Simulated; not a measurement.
# HfGeTe: a short molecular-dynamics run

A trajectory of HfGeTe, a distorted structure with 6 atoms that was not relaxed first: 30 steps of 1 fs under a Langevin thermostat at 1200 K.

Program: an electronic-structure code. Level of theory: DFT PBE, plane waves, PAW, scalar-relativistic, no spin polarisation. These are calculated values, not measurements.

**1. The structure to begin with**

The cell holds 6 atoms (Ge2Hf2Te2): a = 3.832 Å, b = 3.780 Å, c = 8.277 Å, α = 90.25°, β = 89.71°, γ = 90.64°.

Coordinates:

```xyz
6
Lattice="3.8324 -0.0211 0.0097 -0.0211 3.7802 -0.0084 0.0214 -0.0184 8.2774" Properties=species:S:1:pos:R:3 pbc="T T T"
Hf    0.2434    2.0908    1.6274
Hf    1.7491    3.6868    6.3345
Te    0.0844    1.9571    4.9849
Te    1.7904    0.0482    3.3533
Ge    0.0331    0.1046    8.1492
Ge    2.0543    2.0017    0.0640
```

**2. The run**

Input file input.yaml:

```yaml
crystal:
  lattice:
    - [3.832407, -0.021148, 0.009723]
    - [-0.021148, 3.780155, -0.008355]
    - [0.021355, -0.01835, 8.277364]
  atoms:
    - { symbol: Hf, position: [0.065464, 0.554426, 0.197089] }
    - { symbol: Hf, position: [0.457535, 0.981573, 0.765732] }
    - { symbol: Te, position: [0.021535, 0.520784, 0.60273] }
    - { symbol: Te, position: [0.465002, 0.017324, 0.404583] }
    - { symbol: Ge, position: [0.00334, 0.032465, 0.984548] }
    - { symbol: Ge, position: [0.53894, 0.532571, 0.00764] }
kpoints:
  mp_grid: { grid: [4, 4, 2] }
magnetization:
  spin_polarized: false
scf:
  occupations: { method: gaussian, width: 0.1 }
hamiltonian:
  pseudopotentials: { kind: paw }
  xc: pbe
basis:
  ecutwfc: 420
md:
  timestep: 1.0
  n_steps: 30
  ensemble: nvt_langevin
  temperature: 1200.0
  initial_velocities: maxwell_boltzmann
  seed: 85035
```

The run is started by

```
dft run input.yaml --threads 2 --pin off --max-ram 2560MiB --backend cpu --events-out ev --progress --plain --runs-dir out
```

Standard output:

```text
Warning: md: disabling space-group detection — thermal motion breaks the input geometry's symmetry, so no spatial operation reduces the k-mesh or symmetrises the density; time reversal is kept, so that k and −k are solved as one point where they differ and the mesh holds both, and exact exchange and, on two spinor components, a DFT+U term hold to it where the run has them: on two components no moment then forms, and a state that bears one, which a typed moment (crystal.atoms[].spin; refused beside efield: under a hybrid functional) reaches, can lie lower, under hf by electronvolts; crystal.symmetry.detect: false (a key that needs symmetry detection or time reversal refuses this as the deck is read) with time_reversal: false beside it drops time reversal too
Warning: RAYON_NUM_THREADS=2 ignored (pool sized by the plan → 2); use --threads N
Engine: dft, aarch64-unknown-linux-gnu
Pseudopotentials: kind: paw
Pseudopotential: Hf, paw, valence charge 26, recommended cutoff 420 eV (normal), Hf.paw
Pseudopotential: Te, paw, valence charge 16, recommended cutoff 420 eV (normal), Te.paw
Pseudopotential: Ge, paw, valence charge 14, recommended cutoff 420 eV (normal), Ge.paw
Functional definition: PBE
  parameter kappa = 0.804
  parameter beta = 0.06672455060314922
  exchange = pbe_x(kappa = kappa, mu = beta*pi^2/3)
  correlation = pbe_c(beta = beta)
Crystal: 6 atoms, lattice volume = 119.910 Å³
Basis set: ecut = 420 eV, 2337 PW (Γ), exchange–correlation on 54×54×120 points (8 copies of the dense FFT grid, shifted against one another)
Bands: 68, of which v1, the nominal top of the filled ones, is band 56 counted from 1 (55 counted from 0)
Symmetry: 1 space group operations
k-points: 20 of 32 (time reversal used)
Non-local potential: Hf, projectors of the file, l = 0: 3, l = 1: 2, l = 2: 2, l = 3: 3
Non-local potential: Te, projectors of the file, l = 0: 2, l = 1: 2, l = 2: 2, l = 3: 2
Non-local potential: Ge, projectors of the file, l = 0: 2, l = 1: 2, l = 2: 3, l = 3: 1
PAW form: soft (Blöchl's): semilocal exchange-correlation on the pseudo side does not see the compensation charge
PAW one-centre angular grid: Hf, 590 points (default); XC on 64 Gauss nodes
PAW one-centre angular grid: Te, 590 points (default); XC on 64 Gauss nodes
PAW one-centre angular grid: Ge, 590 points (default); XC on 64 Gauss nodes
Initial density: superposition of atomic densities (neutral atoms: chi_scale 0, normalization atom), corrected by the library's trained network
Initial wavefunctions: pseudopotential atomic-orbital guess
Functional: x = pbe(κ = 0.804, μ = 0.2195149727645171), c = pbe(β = 0.06672455060314922)
SCF iter   1: F=—  HF=-53993.301381 eV  |F-HF|=—  |Δ(HF+E_count)|=         —  Δρ=3.37e-3  dr2=2.74e-2  ethr=1.77e-3  ⟨swp⟩=5.5  Hψ=4651  notcnv=0  defer=3
preconditioner: auto → Kerker (q_TF=auto, 2.697 Å⁻¹)  [metal: Δε(μ)=0.038 eV  Ē_g=18.586 eV  σ=0.100 eV  W_gap=0.21  n_scr=38 (ndim 8)  ℏωp=31.8 eV  f_vac=0.000  D(μ)=1.27/eV (n_scr^D=2)]
SCF iter   2: F=—  HF=-53993.300135 eV  |F-HF|=—  |Δ(HF+E_count)|=   1.25e-3  Δρ=2.12e-3  dr2=1.36e-2  ethr=2.45e-5  ⟨swp⟩=2.0  Hψ=1811  notcnv=0  defer=5
SCF iter   3: F=—  HF=-53993.299122 eV  |F-HF|=—  |Δ(HF+E_count)|=   1.01e-3  Δρ=4.12e-4  dr2=9.59e-4  ethr=1.21e-5  ⟨swp⟩=2.0  Hψ=1456  notcnv=0  defer=5
SCF iter   4: F=—  HF=-53993.298979 eV  |F-HF|=—  |Δ(HF+E_count)|=   1.43e-4  Δρ=2.56e-4  dr2=1.52e-4  ethr=8.57e-7  ⟨swp⟩=2.0  Hψ=2043  notcnv=0  defer=5
SCF iter   5: F=—  HF=-53993.298952 eV  |F-HF|=—  |Δ(HF+E_count)|=   2.73e-5  Δρ=1.30e-4  dr2=3.87e-5  ethr=1.36e-7  ⟨swp⟩=2.0  Hψ=2403  notcnv=0  defer=5
SCF iter   6: F=—  HF=-53993.298952 eV  |F-HF|=—  |Δ(HF+E_count)|=   4.83e-7  Δρ=5.48e-5  dr2=4.12e-6  ethr=3.45e-8  ⟨swp⟩=2.0  Hψ=2403  notcnv=0  defer=5
SCF iter   7: F=—  HF=-53993.298953 eV  |F-HF|=—  |Δ(HF+E_count)|=   7.22e-7  Δρ=2.84e-5  dr2=1.28e-6  ethr=3.68e-9  ⟨swp⟩=2.0  Hψ=2403  notcnv=0  defer=5
SCF iter   8: F=—  HF=-53993.298953 eV  |F-HF|=—  |Δ(HF+E_count)|=   2.46e-8  Δρ=9.16e-6  dr2=1.23e-7  ethr=1.15e-9  ⟨swp⟩=2.0  Hψ=2004  notcnv=0  defer=5
SCF iter   9: F=—  HF=-53993.298953 eV  |F-HF|=—  |Δ(HF+E_count)|=   4.75e-8  Δρ=4.61e-6  dr2=2.88e-8  ethr=1.09e-10  ⟨swp⟩=2.0  Hψ=2383  notcnv=0  defer=5
SCF iter  10: F=-53993.298953 eV  HF=-53993.298953 eV  |F-HF|=1.60e-9  |Δ(HF+E_count)|=   2.70e-8  Δρ=1.95e-6  dr2=5.58e-9  ethr=5.36e-12  ⟨swp⟩=3.1  Hψ=5559  notcnv=0
SCF 1 converged in 10 iterations: F = -53993.298953 eV  dr2 = 5.58e-9
md step     0: t =     0.00 fs  T =  1000.0 K  F+E_penalty+E_count = -53993.29895304 eV  E_kin = 0.775560 eV  (10 SCF iters)
[... 13 lines left out ...]
md step     1: t =     1.00 fs  T =  1103.2 K  F+E_penalty+E_count = -53993.32897749 eV  E_kin = 0.855624 eV  (8 SCF iters)
[... 11 lines left out ...]
md step     2: t =     2.00 fs  T =  1057.3 K  F+E_penalty+E_count = -53993.36355408 eV  E_kin = 0.820025 eV  (8 SCF iters)
[... 1 line left out ...]
md step     3: t =     3.00 fs  T =  1158.6 K  F+E_penalty+E_count = -53993.39904457 eV  E_kin = 0.898556 eV  (8 SCF iters)
md step     4: t =     4.00 fs  T =  1110.4 K  F+E_penalty+E_count = -53993.43715875 eV  E_kin = 0.861208 eV  (8 SCF iters)
md step     5: t =     5.00 fs  T =  1198.0 K  F+E_penalty+E_count = -53993.47952305 eV  E_kin = 0.929136 eV  (6 SCF iters)
md step     6: t =     6.00 fs  T =  1258.1 K  F+E_penalty+E_count = -53993.52453512 eV  E_kin = 0.975718 eV  (5 SCF iters)
md step     7: t =     7.00 fs  T =  1375.7 K  F+E_penalty+E_count = -53993.57457781 eV  E_kin = 1.066940 eV  (5 SCF iters)
md step     8: t =     8.00 fs  T =  1450.1 K  F+E_penalty+E_count = -53993.62928037 eV  E_kin = 1.124625 eV  (5 SCF iters)
md step     9: t =     9.00 fs  T =  1513.3 K  F+E_penalty+E_count = -53993.68780643 eV  E_kin = 1.173630 eV  (5 SCF iters)
md step    10: t =    10.00 fs  T =  1451.9 K  F+E_penalty+E_count = -53993.74835805 eV  E_kin = 1.126032 eV  (6 SCF iters)
md step    11: t =    11.00 fs  T =  1500.1 K  F+E_penalty+E_count = -53993.80713493 eV  E_kin = 1.163394 eV  (5 SCF iters)
md step    12: t =    12.00 fs  T =  1459.8 K  F+E_penalty+E_count = -53993.86612703 eV  E_kin = 1.132167 eV  (6 SCF iters)
md step    13: t =    13.00 fs  T =  1427.8 K  F+E_penalty+E_count = -53993.92667116 eV  E_kin = 1.107361 eV  (6 SCF iters)
md step    14: t =    14.00 fs  T =  1364.0 K  F+E_penalty+E_count = -53993.98770302 eV  E_kin = 1.057897 eV  (5 SCF iters)
md step    15: t =    15.00 fs  T =  1282.6 K  F+E_penalty+E_count = -53994.04750105 eV  E_kin = 0.994732 eV  (5 SCF iters)
md step    16: t =    16.00 fs  T =  1349.2 K  F+E_penalty+E_count = -53994.10388609 eV  E_kin = 1.046407 eV  (5 SCF iters)
md step    17: t =    17.00 fs  T =  1468.3 K  F+E_penalty+E_count = -53994.15862880 eV  E_kin = 1.138786 eV  (5 SCF iters)
md step    18: t =    18.00 fs  T =  1474.2 K  F+E_penalty+E_count = -53994.21428197 eV  E_kin = 1.143312 eV  (5 SCF iters)
md step    19: t =    19.00 fs  T =  1401.9 K  F+E_penalty+E_count = -53994.26775904 eV  E_kin = 1.087222 eV  (4 SCF iters)
md step    20: t =    20.00 fs  T =  1516.0 K  F+E_penalty+E_count = -53994.31759175 eV  E_kin = 1.175727 eV  (7 SCF iters)
md step    21: t =    21.00 fs  T =  1488.5 K  F+E_penalty+E_count = -53994.36505457 eV  E_kin = 1.154417 eV  (4 SCF iters)
md step    22: t =    22.00 fs  T =  1610.0 K  F+E_penalty+E_count = -53994.41220004 eV  E_kin = 1.248631 eV  (4 SCF iters)
md step    23: t =    23.00 fs  T =  1988.0 K  F+E_penalty+E_count = -53994.46205988 eV  E_kin = 1.541828 eV  (4 SCF iters)
md step    24: t =    24.00 fs  T =  1948.9 K  F+E_penalty+E_count = -53994.51208680 eV  E_kin = 1.511459 eV  (4 SCF iters)
md step    25: t =    25.00 fs  T =  2118.3 K  F+E_penalty+E_count = -53994.56179608 eV  E_kin = 1.642899 eV  (4 SCF iters)
md step    26: t =    26.00 fs  T =  2106.1 K  F+E_penalty+E_count = -53994.61296882 eV  E_kin = 1.633433 eV  (4 SCF iters)
md step    27: t =    27.00 fs  T =  2077.8 K  F+E_penalty+E_count = -53994.66365409 eV  E_kin = 1.611440 eV  (4 SCF iters)
md step    28: t =    28.00 fs  T =  2147.6 K  F+E_penalty+E_count = -53994.71376625 eV  E_kin = 1.665623 eV  (4 SCF iters)
md step    29: t =    29.00 fs  T =  2222.3 K  F+E_penalty+E_count = -53994.76325350 eV  E_kin = 1.723533 eV  (4 SCF iters)
[... 10 lines left out ...]
md step    30: t =    30.00 fs  T =  2236.3 K  F+E_penalty+E_count = -53994.81109969 eV  E_kin = 1.734362 eV  (7 SCF iters)
SCF converged after 7 iterations
Free energy (F): -53994.811100 eV
Harris-Foulkes:  -53994.811100 eV  (|F-HF|=2.62e-9)
Internal energy: -53994.809128 eV  (E = F + TS)
E sigma→0 (E₀):  -53994.810114 eV
Entropy (-TS):   -0.001971 eV (-0.329 meV/atom)
Fermi energy:    17.015856 eV
--- Per-component energies (eV) ---
  E_band       = -447.430281
  E_kinetic    = 1447.067207
  E_local      = -17119.340838  (includes V_loc(G=0)·N_el)
  E_nonlocal   = -2270.409179
  E_hartree    = 8457.278776
  E_xc         = -1007.728208
  E_vxc        = -881.105865  (∫ρ·V_xc dr)
  E_paw        = -27219.466225  (= ΣΔE_a)
  E_vpaw       = 1461.799333  (= ΣTr[D̂ρ^β])
  E_aug_tail   = 0.000246  (compensation charges beyond the density's cutoff)
  E_ewald      = -16282.210908
  E_smearing   = -0.001971  (= −TS)
  E_closure    = 0.000000  (closes the sum)
  Σ components = -53994.811100   (vs F -53994.811100, Δ=0.00e0)
--- Forces (eV/Å), atoms counted from 1 ---
  atom   1  Hf    -0.87044470     0.56708987     4.16564596
  atom   2  Hf    -0.31930789     0.62430542    -0.86787490
  atom   3  Te    -0.50931913     0.33560875     0.99775182
  atom   4  Te     1.22825286    -0.70719253    -2.90605090
  atom   5  Ge     1.56675482    -1.44097190     0.20902372
  atom   6  Ge    -1.09594285     0.62115887    -1.59848570
  max |Σ_I F_I| component: 1.00e-5 eV/Å
--- MD trajectory: 30 steps, t = 0.0 → 30.0 fs ---
  final state: T = 2236.3 K   F+E_penalty+E_count = -53994.81109969 eV   E_kin = 1.734362 eV
```

It took 2.6 min on 2 threads of Arm Neoverse V2, shared host; peak memory 0.54 GiB.

**3. Frames and traces**

One step in 3; energies are changes from step 0; msd is the mean square displacement from the start, the centre of mass held:

```
time (fs)  T (K)  potential energy change (meV/atom)  msd Hf (Å²)  msd Ge (Å²)  msd Te (Å²)
      0.0   1000                                 0.0        0.000        0.000        0.000
      3.0   1159                               -16.7        0.000        0.000        0.000
      6.0   1258                               -37.6        0.001        0.001        0.001
      9.0   1513                               -64.8        0.002        0.003        0.001
     12.0   1460                               -94.5        0.004        0.005        0.002
     15.0   1283                              -124.8        0.006        0.007        0.003
     18.0   1474                              -152.6        0.009        0.009        0.005
     21.0   1488                              -177.7        0.013        0.012        0.006
     24.0   1949                              -202.2        0.018        0.014        0.008
     27.0   2078                              -227.5        0.025        0.017        0.010
     30.0   2236                              -252.0        0.033        0.020        0.012
```

time (fs), T (K) and a bar:
```
      0.0       1000 
      1.0       1103 ###
      3.0       1159 ####
      4.0       1110 ###
      5.0       1198 #####
      7.0       1376 #########
      8.0       1450 ###########
      9.0       1513 ############
     10.0       1452 ###########
     12.0       1460 ###########
     13.0       1428 ##########
     14.0       1364 #########
     16.0       1349 ########
     17.0       1468 ###########
     18.0       1474 ############
     20.0       1516 #############
     21.0       1488 ############
     22.0       1610 ###############
     23.0       1988 ########################
     25.0       2118 ###########################
     26.0       2106 ###########################
     27.0       2078 ##########################
     29.0       2222 ##############################
     30.0       2236 ##############################
```

**4. Snapshots as a file**

Extended XYZ, with forces in eV/Å:

```xyz
6
Lattice="3.832 -0.021 0.010 -0.021 3.780 -0.008 0.021 -0.018 8.277" Properties=species:S:1:pos:R:3:forces:R:3 pbc="T T T" time_fs=4.0 T=1110 dE=-0.1382
Hf    0.245    2.079    1.634   -2.063   -0.508    6.837
Hf    1.765    3.693    6.328    1.891    1.279   -2.852
Te    0.073    1.946    4.982   -1.758   -0.641    1.528
Te    1.786    0.063    3.358    1.545    0.191   -2.717
Ge    0.017    0.130    8.139   -0.738    0.291    0.019
Ge    2.057    1.984    0.073    1.124   -0.612   -2.815
6
Lattice="3.832 -0.021 0.010 -0.021 3.780 -0.008 0.021 -0.018 8.277" Properties=species:S:1:pos:R:3:forces:R:3 pbc="T T T" time_fs=8.0 T=1450 dE=-0.3303
Hf    0.241    2.065    1.646   -1.938   -0.200    6.594
Hf    1.782    3.703    6.317    1.508    1.083   -2.547
Te    0.061    1.938    4.983   -1.602   -0.464    1.567
Te    1.781    0.075    3.361    1.555    0.072   -2.784
Ge   -0.003    0.154    8.136   -0.378   -0.151    0.004
Ge    2.063    1.970    0.078    0.855   -0.340   -2.834
6
Lattice="3.832 -0.021 0.010 -0.021 3.780 -0.008 0.021 -0.018 8.277" Properties=species:S:1:pos:R:3:forces:R:3 pbc="T T T" time_fs=11.0 T=1500 dE=-0.5082
Hf    0.235    2.054    1.658   -1.743   -0.010    6.360
Hf    1.795    3.710    6.305    1.197    0.973   -2.314
Te    0.050    1.933    4.982   -1.447   -0.355    1.574
Te    1.782    0.085    3.358    1.533   -0.012   -2.819
Ge   -0.020    0.169    8.135   -0.062   -0.453   -0.046
Ge    2.072    1.962    0.077    0.522   -0.143   -2.754
6
Lattice="3.832 -0.021 0.010 -0.021 3.780 -0.008 0.021 -0.018 8.277" Properties=species:S:1:pos:R:3:forces:R:3 pbc="T T T" time_fs=15.0 T=1283 dE=-0.7485
Hf    0.228    2.042    1.676   -1.508    0.164    6.004
Hf    1.813    3.715    6.289    0.837    0.857   -2.025
Te    0.035    1.923    4.983   -1.216   -0.184    1.544
Te    1.787    0.101    3.351    1.477   -0.162   -2.816
Ge   -0.037    0.181    8.136    0.311   -0.738   -0.112
Ge    2.083    1.953    0.072    0.100    0.063   -2.595
6
Lattice="3.832 -0.021 0.010 -0.021 3.780 -0.008 0.021 -0.018 8.277" Properties=species:S:1:pos:R:3:forces:R:3 pbc="T T T" time_fs=19.0 T=1402 dE=-0.9688
Hf    0.219    2.032    1.696   -1.358    0.324    5.590
Hf    1.828    3.718    6.270    0.526    0.775   -1.733
Te    0.023    1.912    4.990   -1.018   -0.030    1.447
Te    1.793    0.115    3.342    1.418   -0.316   -2.800
Ge   -0.058    0.195    8.133    0.664   -1.010   -0.097
Ge    2.085    1.947    0.065   -0.231    0.257   -2.408
6
Lattice="3.832 -0.021 0.010 -0.021 3.780 -0.008 0.021 -0.018 8.277" Properties=species:S:1:pos:R:3:forces:R:3 pbc="T T T" time_fs=22.0 T=1610 dE=-1.1132
Hf    0.208    2.025    1.710   -1.226    0.415    5.260
Hf    1.841    3.719    6.256    0.289    0.720   -1.528
Te    0.017    1.903    4.996   -0.881    0.090    1.356
Te    1.799    0.125    3.337    1.369   -0.435   -2.817
Ge   -0.074    0.203    8.127    0.929   -1.168   -0.028
Ge    2.086    1.944    0.058   -0.480    0.379   -2.244
6
Lattice="3.832 -0.021 0.010 -0.021 3.780 -0.008 0.021 -0.018 8.277" Properties=species:S:1:pos:R:3:forces:R:3 pbc="T T T" time_fs=26.0 T=2106 dE=-1.3140
Hf    0.189    2.016    1.732   -1.010    0.514    4.749
Hf    1.862    3.720    6.232   -0.023    0.671   -1.200
Te    0.013    1.893    5.005   -0.711    0.221    1.205
Te    1.808    0.138    3.330    1.301   -0.586   -2.877
Ge   -0.093    0.212    8.118    1.272   -1.335    0.079
Ge    2.085    1.944    0.042   -0.830    0.514   -1.955
6
Lattice="3.832 -0.021 0.010 -0.021 3.780 -0.008 0.021 -0.018 8.277" Properties=species:S:1:pos:R:3:forces:R:3 pbc="T T T" time_fs=30.0 T=2236 dE=-1.5121
Hf    0.173    2.008    1.756   -0.870    0.567    4.166
Hf    1.884    3.721    6.205   -0.319    0.624   -0.868
Te    0.009    1.884    5.015   -0.509    0.336    0.998
Te    1.818    0.148    3.320    1.228   -0.707   -2.906
Ge   -0.109    0.218    8.108    1.567   -1.441    0.209
Ge    2.085    1.943    0.019   -1.096    0.621   -1.598
```

**5. What came out**

| quantity | value |
| --- | --- |
| length | 30 steps of 1 fs |
| temperature, first and last step | 1000 and 2236 K |
| temperature, second half | mean 1777 K, from 1283 to 2236 K |
| potential energy, second half | -190 meV/atom from the start |
| mean square displacement, second half | Hf 0.017, Ge 0.013, Te 0.007 Å² |

Against a set 1200 K the second half averages 1777 K, going from 1283 to 2236 K over that half; the potential energy of that half lies 190 meV/atom under the start, so the atoms have moved to lower-lying arrangements, and the energy set free heats the cell. No atom gets farther than 0.19 Å from its start, with the drift of the whole removed, against a typical distance of 2.5 Å between sites at the start. A run of 30 fs with 6 atoms shows the motion but fixes no equilibrium value.
